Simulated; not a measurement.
Stackings of close-packed layers of ZrC (capitals for Zr, lower case for the other element), each relaxed to a stress under 0.05 GPa; energies count from the stacking AcBaCb (R-3m).

All numbers below come from DFT PBE, scalar-relativistic, plane waves, PAW.

Cutoff 420 eV, Gaussian smearing of 0.10 eV, energies at zero smearing, symmetry of each start kept, no spin polarisation.

```csv
start,atoms,k mesh,excess energy (meV/atom),excess energy on a denser mesh (meV/atom),spacing of like layers (Å),a (Å),denser mesh
AbAc,4,12×12×9,552.0,551.4,2.922,3.301,21×21×18
AcBc,4,12×12×9,168.7,168.6,2.647,3.372,21×21×18
AcBcAbCb,8,12×12×5,92.5,92.5,2.700,3.340,21×21×10
AcBcAbCaBaCb,12,12×12×3,66.5,66.6,2.710,3.335,21×21×6
AcBcAbCaBc,10,12×12×4,84.0,83.9,2.713,3.334,21×21×8
```

Zero in every row: gap on the mesh (eV).

Small energy differences in metals hang on the k mesh (about 10 mJ/m² or 1 to 2 meV/atom on the mesh of the relaxation).

Cost: 5 runs of about 8.5 core-minutes in all, on Arm Neoverse V1 (shared hosts).